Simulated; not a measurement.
The calculation used an electronic-structure code, DFT PBE, scalar-relativistic, plane waves, PAW. All cells share a 420 eV cutoff and Γ-centred k meshes spaced at most about 0.3 Å⁻¹ (about 0.25 or finer for metals, 2π included). No spin polarisation.

Each guess is relaxed in cell and atoms at zero pressure, on a coarse mesh first where it starts far from rest and then on a converged one. The steps can't lower the symmetry of the start, but it can rise. Energies are static (0 K, no zero-point motion).

Two unrelaxed guesses for Si2Br3:

A.

```yaml
crystal:
  lattice:
    - [4.45120, 0.00000, 0.00000]
    - [0.00000, 4.45120, 0.00000]
    - [0.00000, 0.00000, 7.67054]
  atoms:
    - { symbol: Si, position: [0.00000, 0.00000, 0.50000] }
    - { symbol: Si, position: [0.50000, 0.50000, 0.50000] }
    - { symbol: Br, position: [0.00000, 0.00000, 0.00000] }
    - { symbol: Br, position: [0.00000, 0.50000, 0.00000] }
    - { symbol: Br, position: [0.50000, 0.00000, 0.00000] }
```

B.

```yaml
crystal:
  lattice:
    - [4.47800, 0.00000, 0.00000]
    - [-2.23900, 3.87806, 0.00000]
    - [0.00000, 0.00000, 7.00853]
  atoms:
    - { symbol: Si, position: [0.33333, 0.66667, 0.25000] }
    - { symbol: Si, position: [0.66667, 0.33333, 0.75000] }
    - { symbol: Br, position: [0.25000, 0.25000, 0.00000] }
    - { symbol: Br, position: [0.75000, 0.00000, 0.00000] }
    - { symbol: Br, position: [0.00000, 0.75000, 0.00000] }
```

**Question.** Which guess leads to the lower structure, and by how much?

**Answer.** B ends lower, by 1.00 eV/atom. A: P4/mmm at 30.4 Å³/atom → P4/mmm at 31.8 Å³/atom; B: P321 at 24.3 Å³/atom → P321 at 33.3 Å³/atom. Counting Br atoms around Si (those within 1.25 times the shortest such distance or 1.15 times the sum of covalent radii, 1.27 where that leaves under three; a plus sign parts nearer from farther groups; the shortest distance is added where it exceeds 1.18 times the sum of covalent radii; a slash parts the counts of unlike sites), the end of A has Si 2/8+8 from 3.8 Å and the end of B has Si 3. End of A. Conventional cell: a = 5.544 Å, c = 5.180 Å. Si on its first site has 2 Br at 2.59 Å, 8 Br at 3.79 Å and 4 Si at 3.92 Å; Si on its second site has 8 Br at 3.79 Å and 4 Si at 3.92 Å (long against covalent radii, as for large ions); around Br on a site of symmetry 4/mmm lie 2 Si at 2.59 Å and 4 Br at 2.77 Å; 1 more site not described. End of B. Conventional cell: a = 6.478 Å, c = 4.584 Å. Si has 3 Br at 2.56 Å; Br has 2 Si at 2.56 Å.

Ends held by symmetry can be saddle points. Neither end is the lowest form computed: that has the corundum type, space group R-3c (No. 167) and lies 82 meV/atom below the better end. Even the lowest of the cells shown lies +0.14 eV/atom against the elements. Weakly bound directions are ill-defined at this level, which has no dispersion term (P321), and this can change margins and order among such cells. In P4/mmm, P321 an odd number of electrons in the primitive cell allows no gap without spin; a larger cell or a magnetic state could open one. Si stands nearly free of neighbours here, and without spin polarisation the energy of such atoms comes out too high. Some structure types and database cells were kept out of the candidates from the start, so a known form may be missing.
